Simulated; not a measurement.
# Ta3Ge: a trial structure relaxed

Aim: relax Ta3Ge from this start, Cu3Au (L1_2) type (Pm-3m, No. 221), and see where it ends.

Method: DFT PBE, scalar-relativistic, plane waves, PAW.

**1. The system as given**

The structure is cubic, space group Pm-3m (No. 221). Conventional cell: a = 4.092 Å, b = 4.092 Å, c = 4.092 Å, α = 90.00°, β = 90.00°, γ = 90.00°. Ta (site symmetry 4/mmm) has 8 Ta at 2.89 Å and 4 Ge at 2.89 Å as nearest neighbours. Ge (site symmetry m-3m) has 12 Ta at 2.89 Å as nearest neighbours.

Coordinates:

```cif
data_structure
_symmetry_space_group_name_H-M 'Pm-3m'
_symmetry_Int_Tables_number 221
_cell_length_a 4.0925
_cell_length_b 4.0925
_cell_length_c 4.0925
_cell_angle_alpha 90.000
_cell_angle_beta 90.000
_cell_angle_gamma 90.000
_cell_volume 68.54
loop_
_atom_site_label
_atom_site_type_symbol
_atom_site_symmetry_multiplicity
_atom_site_Wyckoff_symbol
_atom_site_fract_x
_atom_site_fract_y
_atom_site_fract_z
_atom_site_occupancy
Ta1 Ta 3 c 0.00000 0.50000 0.50000 1
Ge1 Ge 1 a 0.00000 0.00000 0.00000 1
```

**2. Quick check of gap, pressure and forces**

File input.yaml:

```yaml
crystal:
  lattice:
    - [4.0924670904, 0.0, 0.0]
    - [0.0, 4.0924670904, 0.0]
    - [0.0, 0.0, 4.0924670904]
  atoms:
    - { symbol: Ta, position: [0.0, 0.5, 0.5] }
    - { symbol: Ta, position: [0.5, 0.0, 0.5] }
    - { symbol: Ta, position: [0.5, 0.5, 0.0] }
    - { symbol: Ge, position: [0.0, 0.0, 0.0] }
basis:
  ecutwfc: 420
kpoints:
  mp_grid: { grid: [4, 4, 4] }
hamiltonian:
  xc: pbe
scf:
  occupations: { method: gaussian, width: 0.1 }
  lower_state_search: "off"
output:
  forces: true
  stress: true
  eigenvalues: true
```

On the command line:

```
$ dft run input.yaml --threads 1 --pin off --max-ram 2560MiB --backend cpu --events-out ev --progress --plain --runs-dir out
```

The log of the run, shortened:

```text
[...]
SCF converged after 6 iterations
Free energy (F): -34091.965648 eV
[...]
E sigma→0 (E₀):  -34091.952516 eV
Entropy (-TS):   -0.026264 eV (-6.566 meV/atom)
Fermi energy:    18.321505 eV
[...]
--- Forces (eV/Å), atoms counted from 1 ---
  atom   1  Ta     0.00000000    -0.00000000     0.00000000
  atom   2  Ta     0.00000000    -0.00000000     0.00000000
  atom   3  Ta     0.00000000    -0.00000000    -0.00000000
  atom   4  Ge     0.00000000    -0.00000000    -0.00000000
[...]
--- Stress (GPa, compression-positive) ---
        3.345551      -0.000000      -0.000000
        0.000000       3.345551       0.000000
       -0.000000       0.000000       3.345551
  P = ⅓ Tr σ = 3.3456 GPa (33.456 kbar)
--- Band table (eV; the first three rows and the last of 10) ---
[...]
```

Wall time 1.6 s (1 thread of Arm Neoverse V1, shared host); peak memory 0.31 GiB.

From the probe: pressure 3.3 GPa, largest force 0.00 eV/Å, gap on this mesh none (metal). The gap decides the next run's mesh: 12×12×12 points.

**3. Relaxing cell and atoms**

input.yaml, as its differences from that of step 2:

```diff
@@ -13,3 +13,3 @@
 kpoints:
-  mp_grid: { grid: [4, 4, 4] }
+  mp_grid: { grid: [12, 12, 12] }
 hamiltonian:
@@ -18,3 +18,2 @@
   occupations: { method: gaussian, width: 0.1 }
-  lower_state_search: "off"
 output:
@@ -23 +22,6 @@
   eigenvalues: true
+relax:
+  adjacent_minimum: "off"
+  f_tol: 0.01
+  max_steps: 80
+  cell: { stress_tol: 0.05 }
```

On the command line:

```
$ dft run input.yaml --threads 1 --pin off --max-ram 2560MiB --backend cpu --events-out ev --progress --plain --runs-dir out
```

The log of the run:

```text
Warning: RAYON_NUM_THREADS=1 ignored (pool sized by the plan → 1); use --threads N
Engine: dft, aarch64-unknown-linux-gnu
Pseudopotentials: kind: paw
Pseudopotential: Ta, paw, valence charge 13, recommended cutoff 420 eV (normal), Ta.paw
Pseudopotential: Ge, paw, valence charge 14, recommended cutoff 420 eV (normal), Ge.paw
Functional definition: PBE
  parameter kappa = 0.804
  parameter beta = 0.06672455060314922
  exchange = pbe_x(kappa = kappa, mu = beta*pi^2/3)
  correlation = pbe_c(beta = beta)
Crystal: 4 atoms, lattice volume = 68.542 Å³
Basis set: ecut = 420 eV, 1357 PW (Γ), exchange–correlation on 60×60×60 points (8 copies of the dense FFT grid, shifted against one another)
Bands: 32, of which v1, the nominal top of the filled ones, is band 27 counted from 1 (26 counted from 0)
Symmetry: 48 space group operations
Space group: Pm-3m (ITA 221), of the structure as read, at distance tolerance 4.1e-5 Å
k-points: 84 of 1728
Non-local potential: Ta, projectors of the file, l = 0: 3, l = 1: 2, l = 2: 2, l = 3: 1
Non-local potential: Ge, projectors of the file, l = 0: 2, l = 1: 2, l = 2: 3, l = 3: 1
PAW form: soft (Blöchl's): semilocal exchange-correlation on the pseudo side does not see the compensation charge
PAW one-centre angular grid: Ta, 590 points (default); XC on 64 Gauss nodes
PAW one-centre angular grid: Ge, 590 points (default); XC on 64 Gauss nodes
Initial density: superposition of atomic densities (neutral atoms: chi_scale 0, normalization atom), corrected by the library's trained network
Initial wavefunctions: pseudopotential atomic-orbital guess
Functional: x = pbe(κ = 0.804, μ = 0.2195149727645171), c = pbe(β = 0.06672455060314922)
SCF iter   1: F=—  HF=-34092.027905 eV  |F-HF|=—  |Δ(HF+E_count)|=         —  Δρ=3.99e-3  dr2=1.06e-2  ethr=1.77e-3  ⟨swp⟩=4.9  Hψ=10765  notcnv=0
preconditioner: auto → Kerker (q_TF=auto, 2.614 Å⁻¹)  [metal: Δε(μ)=0.006 eV  Ē_g=5.334 eV  σ=0.100 eV  W_gap=0.03  n_scr=18 (ndim 8)  ℏωp=19.6 eV  f_vac=0.000  D(μ)=3.37/eV (n_scr^D=26)]
SCF iter   2: F=—  HF=-34092.026240 eV  |F-HF|=—  |Δ(HF+E_count)|=   1.67e-3  Δρ=2.38e-3  dr2=4.53e-3  ethr=2.01e-5  ⟨swp⟩=1.0  Hψ=3361  notcnv=0
SCF iter   3: F=—  HF=-34092.025178 eV  |F-HF|=—  |Δ(HF+E_count)|=   1.06e-3  Δρ=4.04e-4  dr2=1.21e-4  ethr=8.55e-6  ⟨swp⟩=2.4  Hψ=3750  notcnv=0
SCF iter   4: F=—  HF=-34092.025063 eV  |F-HF|=—  |Δ(HF+E_count)|=   1.14e-4  Δρ=2.45e-4  dr2=3.21e-5  ethr=2.28e-7  ⟨swp⟩=2.0  Hψ=3725  notcnv=0
SCF iter   5: F=—  HF=-34092.025060 eV  |F-HF|=—  |Δ(HF+E_count)|=   3.67e-6  Δρ=4.34e-5  dr2=7.75e-7  ethr=6.06e-8  ⟨swp⟩=2.0  Hψ=3307  notcnv=0
SCF iter   6: F=-34092.025060 eV  HF=-34092.025060 eV  |F-HF|=6.87e-9  |Δ(HF+E_count)|=  6.84e-10  Δρ=8.87e-6  dr2=2.51e-8  ethr=1.89e-10  ⟨swp⟩=7.6  Hψ=10980  notcnv=0
SCF 1 converged in 6 iterations: F = -34092.025060 eV  dr2 = 2.51e-8
relax step   1: F+E_penalty+E_count = -34092.02505953 eV  Δ(F+E_penalty+E_count) = +0.000e0 eV  max|allowed force component| = 2.390e-29 eV/Å  Δτ_max = 0.0000 Å  P = +2.541 GPa  Ω = 68.542 Å³  (6 SCF iters, dr2 threshold 1.00e-7 eV, accepted)
Crystal: 4 atoms, lattice volume = 71.975 Å³
Basis set: ecut = 420 eV, 1365 PW (Γ), exchange–correlation on 60×60×60 points (8 copies of the dense FFT grid, shifted against one another)
Initial density: handed on by an earlier stage of this run
Initial wavefunctions: those handed on with the density
iter 1 solved again at ethr=2.66e-5 eV; its pass at ethr=3.10e-3 eV (dr2=1.41e-2 eV) is discarded
SCF iter   1: F=—  HF=-34091.983953 eV  |F-HF|=—  |Δ(HF+E_count)|=         —  Δρ=2.80e-3  dr2=1.39e-2  ethr=2.66e-5  ⟨swp⟩=1.0  Hψ=14897  notcnv=0
preconditioner: auto → Kerker (q_TF=auto, 2.593 Å⁻¹)  [metal: Δε(μ)=0.020 eV  Ē_g=5.129 eV  σ=0.100 eV  W_gap=0.11  n_scr=18 (ndim 8)  ℏωp=19.1 eV  f_vac=0.000  D(μ)=3.88/eV (n_scr^D=32)]
SCF iter   2: F=—  HF=-34091.981784 eV  |F-HF|=—  |Δ(HF+E_count)|=   2.17e-3  Δρ=1.57e-3  dr2=4.50e-3  ethr=2.62e-5  ⟨swp⟩=2.0  Hψ=3056  notcnv=0
SCF iter   3: F=—  HF=-34091.980689 eV  |F-HF|=—  |Δ(HF+E_count)|=   1.10e-3  Δρ=4.82e-4  dr2=2.49e-4  ethr=8.48e-6  ⟨swp⟩=2.0  Hψ=3888  notcnv=0
SCF iter   4: F=—  HF=-34091.980587 eV  |F-HF|=—  |Δ(HF+E_count)|=   1.02e-4  Δρ=1.40e-4  dr2=1.73e-5  ethr=4.70e-7  ⟨swp⟩=2.0  Hψ=3850  notcnv=0
SCF iter   5: F=—  HF=-34091.980586 eV  |F-HF|=—  |Δ(HF+E_count)|=   6.19e-7  Δρ=2.68e-5  dr2=6.13e-7  ethr=3.27e-8  ⟨swp⟩=2.0  Hψ=3903  notcnv=0
SCF iter   6: F=-34091.980586 eV  HF=-34091.980586 eV  |F-HF|=1.09e-8  |Δ(HF+E_count)|=   1.59e-7  Δρ=5.66e-6  dr2=2.82e-8  ethr=7.55e-10  ⟨swp⟩=5.3  Hψ=10150  notcnv=0
SCF 2 converged in 6 iterations: F = -34091.980586 eV  dr2 = 2.82e-8
relax step   2: F+E_penalty+E_count = -34091.98058602 eV  Δ(F+E_penalty+E_count) = +4.447e-2 eV  max|allowed force component| = 7.198e-30 eV/Å  Δτ_max = 0.0000 Å  P = -6.208 GPa  Ω = 71.975 Å³  energy of the carried Pulay correction = -1.207e-3 eV  (6 SCF iters, dr2 threshold 4.00e-7 eV, rejected (line search))
Crystal: 4 atoms, lattice volume = 69.505 Å³
iter 1 solved again at ethr=1.23e-5 eV; its pass at ethr=3.10e-3 eV (dr2=6.51e-3 eV) is discarded
SCF iter   1: F=—  HF=-34092.033377 eV  |F-HF|=—  |Δ(HF+E_count)|=         —  Δρ=1.96e-3  dr2=6.34e-3  ethr=1.23e-5  ⟨swp⟩=1.1  Hψ=13773  notcnv=0
preconditioner: auto → Kerker (q_TF=auto, 2.608 Å⁻¹)  [metal: Δε(μ)=0.015 eV  Ē_g=5.258 eV  σ=0.100 eV  W_gap=0.08  n_scr=18 (ndim 8)  ℏωp=19.4 eV  f_vac=0.000  D(μ)=3.66/eV (n_scr^D=32)]
SCF iter   2: F=—  HF=-34092.032384 eV  |F-HF|=—  |Δ(HF+E_count)|=   9.94e-4  Δρ=1.11e-3  dr2=2.08e-3  ethr=1.20e-5  ⟨swp⟩=2.0  Hψ=3048  notcnv=0
SCF iter   3: F=—  HF=-34092.031875 eV  |F-HF|=—  |Δ(HF+E_count)|=   5.08e-4  Δρ=3.20e-4  dr2=1.07e-4  ethr=3.92e-6  ⟨swp⟩=2.0  Hψ=3889  notcnv=0
SCF iter   4: F=—  HF=-34092.031816 eV  |F-HF|=—  |Δ(HF+E_count)|=   5.87e-5  Δρ=9.42e-5  dr2=7.76e-6  ethr=2.01e-7  ⟨swp⟩=2.0  Hψ=3849  notcnv=0
SCF iter   5: F=—  HF=-34092.031829 eV  |F-HF|=—  |Δ(HF+E_count)|=   1.24e-5  Δρ=1.69e-5  dr2=2.50e-7  ethr=1.46e-8  ⟨swp⟩=2.0  Hψ=3900  notcnv=0
SCF iter   6: F=—  HF=-34092.031829 eV  |F-HF|=—  |Δ(HF+E_count)|=   2.65e-7  Δρ=4.00e-6  dr2=1.24e-8  ethr=4.73e-10  ⟨swp⟩=2.1  Hψ=4011  notcnv=0
SCF iter   7: F=—  HF=-34092.031829 eV  |F-HF|=—  |Δ(HF+E_count)|=   2.56e-9  Δρ=6.94e-7  dr2=2.80e-10  ethr=2.33e-11  ⟨swp⟩=2.0  Hψ=3905  notcnv=0
SCF iter   8: F=-34092.031829 eV  HF=-34092.031829 eV  |F-HF|=1.46e-11  |Δ(HF+E_count)|=  5.09e-11  Δρ=8.86e-8  dr2=3.34e-12  ethr=1.00e-12  ⟨swp⟩=4.8  Hψ=9759  notcnv=0
SCF 3 converged in 8 iterations: F = -34092.031829 eV  dr2 = 3.34e-12
relax step   3: F+E_penalty+E_count = -34092.03182902 eV  Δ(F+E_penalty+E_count) = -6.769e-3 eV  max|allowed force component| = 4.667e-30 eV/Å  Δτ_max = 0.0000 Å  P = -0.142 GPa  Ω = 69.505 Å³  energy of the carried Pulay correction = -3.447e-4 eV  (8 SCF iters, accepted)
Crystal: 4 atoms, lattice volume = 69.453 Å³
iter 1 solved again at ethr=5.38e-9 eV; its pass at ethr=3.10e-3 eV (dr2=2.85e-6 eV) is discarded
SCF iter   1: F=—  HF=-34092.031862 eV  |F-HF|=—  |Δ(HF+E_count)|=         —  Δρ=4.23e-5  dr2=2.99e-6  ethr=5.38e-9  ⟨swp⟩=2.1  Hψ=12988  notcnv=0
preconditioner: auto → Kerker (q_TF=auto, 2.608 Å⁻¹)  [metal: Δε(μ)=0.015 eV  Ē_g=5.275 eV  σ=0.100 eV  W_gap=0.09  n_scr=18 (ndim 8)  ℏωp=19.4 eV  f_vac=0.000  D(μ)=3.60/eV (n_scr^D=32)]
SCF iter   2: F=—  HF=-34092.031871 eV  |F-HF|=—  |Δ(HF+E_count)|=   8.71e-6  Δρ=2.37e-5  dr2=9.75e-7  ethr=5.38e-9  ⟨swp⟩=2.0  Hψ=3093  notcnv=0
SCF iter   3: F=—  HF=-34092.031871 eV  |F-HF|=—  |Δ(HF+E_count)|=   2.43e-7  Δρ=7.56e-6  dr2=5.99e-8  ethr=1.84e-9  ⟨swp⟩=2.0  Hψ=3885  notcnv=0
SCF iter   4: F=-34092.031871 eV  HF=-34092.031871 eV  |F-HF|=1.83e-9  |Δ(HF+E_count)|=   3.39e-8  Δρ=2.17e-6  dr2=4.26e-9  ethr=9.46e-11  ⟨swp⟩=4.0  Hψ=8325  notcnv=0
SCF 4 converged in 4 iterations: F = -34092.031871 eV  dr2 = 4.26e-9
relax step   4: F+E_penalty+E_count = -34092.03187057 eV  Δ(F+E_penalty+E_count) = -4.155e-5 eV  max|allowed force component| = 9.269e-30 eV/Å  Δτ_max = 0.0000 Å  P = -0.003 GPa  Ω = 69.453 Å³  energy of the carried Pulay correction = -3.264e-4 eV  (4 SCF iters, dr2 threshold 5.01e-8 eV, accepted)
Initial wavefunctions: pseudopotential atomic-orbital guess (no wavefunctions were taken with the density)
iter 1 solved again at ethr=6.43e-9 eV; its pass at ethr=3.10e-3 eV (dr2=3.41e-6 eV) is discarded
SCF iter   1: F=—  HF=-34092.032207 eV  |F-HF|=—  |Δ(HF+E_count)|=         —  Δρ=2.21e-5  dr2=4.28e-8  ethr=6.43e-9  ⟨swp⟩=4.0  Hψ=19025  notcnv=0
SCF iter   2: F=—  HF=-34092.032216 eV  |F-HF|=—  |Δ(HF+E_count)|=   9.14e-6  Δρ=1.19e-5  dr2=1.50e-8  ethr=8.08e-11  ⟨swp⟩=2.1  Hψ=4012  notcnv=0
SCF iter   3: F=—  HF=-34092.032216 eV  |F-HF|=—  |Δ(HF+E_count)|=   1.85e-8  Δρ=2.24e-6  dr2=8.51e-10  ethr=2.84e-11  ⟨swp⟩=3.0  Hψ=5464  notcnv=0
SCF iter   4: F=—  HF=-34092.032216 eV  |F-HF|=—  |Δ(HF+E_count)|=  2.11e-10  Δρ=5.54e-7  dr2=1.34e-10  ethr=1.61e-12  ⟨swp⟩=2.1  Hψ=4705  notcnv=0
SCF iter   5: F=-34092.032216 eV  HF=-34092.032216 eV  |F-HF|=1.46e-11  |Δ(HF+E_count)|=  1.46e-11  Δρ=8.21e-8  dr2=6.01e-12  ethr=1.00e-12  ⟨swp⟩=4.3  Hψ=8931  notcnv=0
SCF 5 converged in 5 iterations: F = -34092.032216 eV  dr2 = 6.01e-12
relax step   5: F+E_penalty+E_count = -34092.03221595 eV  Δ(F+E_penalty+E_count) = -3.454e-4 eV  max|allowed force component| = 9.302e-30 eV/Å  Δτ_max = 0.0000 Å  P = +0.003 GPa  Ω = 69.453 Å³  stress off target by 3.17e-3 GPa  SCF on the basis re-selected at this cell (its energy is not comparable with the rows above)  (5 SCF iters)
basis re-selected at this cell: Δ(F+E_penalty+E_count) = -3.454e-4 eV, ΔP = +0.006 GPa vs the last step (what re-selecting the basis moved, of the pressure what is left beyond the Pulay correction that the steps carried, after the strain that the cell walked since its last selection, with what the two solves' SCF thresholds leave and, on support functions, any second-order correction that the steps lacked; it is no measure of the basis error at this ecutwfc). This SCF's stress stands 3.17e-3 GPa from its target on what of the cell is left free (relax.cell.stress_tol is 5.00e-2 GPa) and its largest allowed force component is 9.30e-30 eV/Å (relax.f_tol is 1.00e-2 eV/Å): within both
SCF converged after 5 iterations
Free energy (F): -34092.032216 eV
Harris-Foulkes:  -34092.032216 eV  (|F-HF|=1.46e-11)
Internal energy: -34092.014204 eV  (E = F + TS)
E sigma→0 (E₀):  -34092.023210 eV
Entropy (-TS):   -0.018012 eV (-4.503 meV/atom)
Fermi energy:    17.959888 eV
--- Per-component energies (eV) ---
  E_band       = -368.529128
  E_kinetic    = 1212.102983
  E_local      = -3653.344926  (includes V_loc(G=0)·N_el)
  E_nonlocal   = 464.605458
  E_hartree    = 1471.257565
  E_xc         = -731.941354
  E_vxc        = -678.277415  (∫ρ·V_xc dr)
  E_paw        = -27212.210092  (= ΣΔE_a)
  E_vpaw       = -656.131237  (= ΣTr[D̂ρ^β])
  E_aug_tail   = 0.000833  (compensation charges beyond the density's cutoff)
  E_ewald      = -5642.484671
  E_smearing   = -0.018012  (= −TS)
  E_closure    = 0.000000  (closes the sum)
  Σ components = -34092.032216   (vs F -34092.032216, Δ=0.00e0)
--- Forces (eV/Å), atoms counted from 1 ---
  atom   1  Ta     0.00000000    -0.00000000    -0.00000000
  atom   2  Ta     0.00000000    -0.00000000     0.00000000
  atom   3  Ta    -0.00000000    -0.00000000    -0.00000000
  atom   4  Ge     0.00000000     0.00000000     0.00000000
  max |Σ_I F_I| component: 1.31e-29 eV/Å
--- Stress (GPa, compression-positive) ---
        0.003174       0.000000      -0.000000
        0.000000       0.003174      -0.000000
       -0.000000      -0.000000       0.003174
  P = ⅓ Tr σ = 0.0032 GPa (0.032 kbar)
--- Band table (eV; the first three rows and the last of 84) ---
  k-point 0: bands = ["-49.5538", "-49.4296", "-49.4296", "-16.4831", "-16.4831", "-16.4831", "-16.0004", "-16.0004", "-16.0004", "-15.5841", "-15.5841", "-15.5841", "-6.3113", "-6.3113", "-6.3113", "-6.3065", "-6.3065", "6.9401", "12.4635", "14.5945", "14.5945", "15.2466", "15.2466", "15.2466", "17.2380", "17.2380", "17.2380", "20.0251", "20.0251", "20.0251", "20.7356", "22.6043"]
  k-point 1: bands = ["-49.5519", "-49.4314", "-49.4295", "-16.4748", "-16.4748", "-16.4711", "-16.0034", "-16.0034", "-16.0019", "-15.6007", "-15.5905", "-15.5905", "-6.3113", "-6.3109", "-6.3109", "-6.3061", "-6.3061", "7.0129", "12.5238", "14.4405", "14.6881", "15.2323", "15.2323", "15.2809", "17.1729", "17.2096", "17.2096", "19.9311", "20.1975", "20.1975", "20.9926", "22.4399"]
  k-point 2: bands = ["-49.5464", "-49.4369", "-49.4295", "-16.4509", "-16.4509", "-16.4355", "-16.0124", "-16.0124", "-16.0058", "-15.6486", "-15.6082", "-15.6082", "-6.3112", "-6.3096", "-6.3096", "-6.3052", "-6.3049", "7.2256", "12.6571", "14.0388", "14.9628", "15.1791", "15.1791", "15.3799", "17.1509", "17.1967", "17.1967", "19.6754", "20.6072", "20.6072", "21.4147", "21.9470"]
  k-point 83: bands = ["-49.4704", "-49.4704", "-49.4704", "-16.6836", "-16.4760", "-16.4760", "-16.4760", "-15.7064", "-15.7064", "-15.7064", "-15.5453", "-15.5453", "-6.3126", "-6.3126", "-6.3126", "-6.2978", "-6.2978", "8.5868", "13.9776", "13.9776", "13.9776", "15.4317", "15.4317", "15.4317", "18.0679", "18.0679", "18.0679", "19.1029", "19.6987", "19.6987", "19.6987", "20.9851"]
--- Relaxed structure (4 steps of the walk, 3 accepted, 1 SCFs on fresh bases) ---
  F+E_penalty+E_count = -34092.03221595 eV   max|allowed force component| = 9.302e-30 eV/Å   (the final SCF, on the basis selected at the relaxed cell)
  cell:  # Å, volume = 69.4532 Å³
    - [4.110526785979553, 8.82717891177483e-34, -1.2839532962581572e-34]
    - [2.407412430484045e-34, 4.110526785979553, -1.2839532962581572e-34]
    - [-1.2839532962581572e-34, -1.2839532962581572e-34, 4.110526785979553]
  atoms:
    - { symbol: Ta, position: [4.998070007872406e-49, 0.5, 0.5] }
    - { symbol: Ta, position: [0.5, -6.529564186755234e-48, 0.5] }
    - { symbol: Ta, position: [0.5, 0.5, -4.6773382426613424e-48] }
    - { symbol: Ge, position: [-5.991046736761743e-47, -9.395842193264418e-49, 3.343840039122832e-48] }
```

It took 57 s on 1 thread of Arm Neoverse V1, shared host; peak memory 0.43 GiB.

Relaxation path:

| step | E - E(step 1) (eV/cell) | largest force component (eV/Å) | pressure (GPa) | volume (Å³) |
| --- | --- | --- | --- | --- |
| 1 | 0.0000 | 0.0000 | 2.54 | 68.54 |
| 2 | 0.0445 | 0.0000 | -6.21 | 71.98 |
| 3 | -0.0068 | 0.0000 | -0.14 | 69.50 |
| 4 | -0.0068 | 0.0000 | 0.00 | 69.45 |
| 5 | -0.0072 | 0.0000 | 0.00 | 69.45 |

Step 1 is the start. Step 5 repeats the geometry before it on a plane-wave basis chosen anew for that cell, so its energy need not be comparable with the rows above. Step 2 was tried and not accepted.

|  | before | after | change |
| --- | --- | --- | --- |
| a (Å) | 4.092 | 4.111 | +0.4 % |
| b (Å) | 4.092 | 4.111 | +0.4 % |
| c (Å) | 4.092 | 4.111 | +0.4 % |
| volume (Å³/atom) | 17.14 | 17.36 | +1.3 % |
| shortest distance (Å) | 2.894 | 2.907 | +0.4 % |
| space group (0.01 Å) | Pm-3m | Pm-3m | same |

Forces and stress were held to the start's 48 operations: a distortion of lower symmetry was not tested.

**4. Changed: mp_grid.shift [0.5, 0.5, 0.5]**

File input.yaml:

```yaml
crystal:
  lattice:
    - [4.110526786, 0.0, 0.0]
    - [0.0, 4.110526786, 0.0]
    - [0.0, 0.0, 4.110526786]
  atoms:
    - { symbol: Ta, position: [0.0, 0.5, 0.5] }
    - { symbol: Ta, position: [0.5, 0.0, 0.5] }
    - { symbol: Ta, position: [0.5, 0.5, 0.0] }
    - { symbol: Ge, position: [0.0, 0.0, 0.0] }
basis:
  ecutwfc: 420
kpoints:
  mp_grid: { grid: [12, 12, 12], shift: [0.5, 0.5, 0.5] }
hamiltonian:
  xc: pbe
scf:
  occupations: { method: gaussian, width: 0.1 }
output:
  forces: true
  eigenvalues: true
  stress: true
```

On the command line:

```
$ dft run input.yaml --threads 1 --pin off --max-ram 2560MiB --backend cpu --events-out ev --progress --plain --runs-dir out
```

The log of the run, shortened:

```text
Warning: RAYON_NUM_THREADS=1 ignored (pool sized by the plan → 1); use --threads N
[...]
[... 4 set-up lines as earlier in the session ...]
[...]
Crystal: 4 atoms, lattice volume = 69.453 Å³
Basis set: ecut = 420 eV, 1357 PW (Γ), exchange–correlation on 60×60×60 points (8 copies of the dense FFT grid, shifted against one another)
Bands: 32, of which v1, the nominal top of the filled ones, is band 27 counted from 1 (26 counted from 0)
[... 2 set-up lines as earlier in the session ...]
k-points: 56 of 1728
[...]
SCF iter   1: F=—  HF=-34092.032156 eV  |F-HF|=—  |Δ(HF+E_count)|=         —  Δρ=3.77e-3  dr2=9.18e-3  ethr=1.77e-3  ⟨swp⟩=4.9  Hψ=7144  notcnv=0
[...]
SCF iter   6: F=-34092.029987 eV  HF=-34092.029987 eV  |F-HF|=5.68e-9  |Δ(HF+E_count)|=   3.06e-8  Δρ=7.90e-6  dr2=1.97e-8  ethr=1.89e-10  ⟨swp⟩=7.4  Hψ=6866  notcnv=0
[...]
SCF converged after 6 iterations
Free energy (F): -34092.029987 eV
[...]
E sigma→0 (E₀):  -34092.019137 eV
Entropy (-TS):   -0.021700 eV (-5.425 meV/atom)
Fermi energy:    17.941967 eV
[...]
--- Forces (eV/Å), atoms counted from 1 ---
  atom   1  Ta     0.00000000    -0.00000000     0.00000000
  atom   2  Ta     0.00000000    -0.00000000     0.00000000
  atom   3  Ta     0.00000000    -0.00000000    -0.00000000
  atom   4  Ge    -0.00000000    -0.00000000    -0.00000000
[...]
--- Stress (GPa, compression-positive) ---
        0.088978      -0.000000       0.000000
       -0.000000       0.088978       0.000000
        0.000000       0.000000       0.088978
  P = ⅓ Tr σ = 0.0890 GPa (0.890 kbar)
--- Band table (eV; the first three rows and the last of 56) ---
[...]
```

It took 6.7 s on 1 thread of Arm Neoverse V1, shared host; peak memory 0.38 GiB.

| run | ending | energy change | pressure (GPa) | gap (eV) | force (eV/Å) | cycles | time |
| --- | --- | --- | --- | --- | --- | --- | --- |
| step 3 | converged | 0 | 0.0 | 0.00 | 0.00 | - | 57 s |
| variant | converged | +0.6 meV/atom | 0.1 | 0.00 | 0.00 | 6 | 6.7 s |

Changing the k-point mesh moves the energy by +0.6 meV/atom. Sampling errors of the energy have no fixed sign.

**5. Results**

Formation energies count from the elements, computed with the same settings in runs not shown here.

| quantity | value |
| --- | --- |
| cell | a = 4.111 Å, b = 4.111 Å, c = 4.111 Å, α = 90.00°, β = 90.00°, γ = 90.00° |
| space group | Pm-3m (No. 221) |
| volume | 17.36 Å³/atom |
| gap on the mesh | none (metal) |
| formation energy from the elements | -0.073 eV/atom |

The space group stayed Pm-3m, and from the first guess the volume went from 17.14 to 17.36 Å³/atom. With -0.07 eV/atom it lies under the elements, which doesn't yet make it stable against other compounds of them. Spin-orbit coupling is left out for Ta.
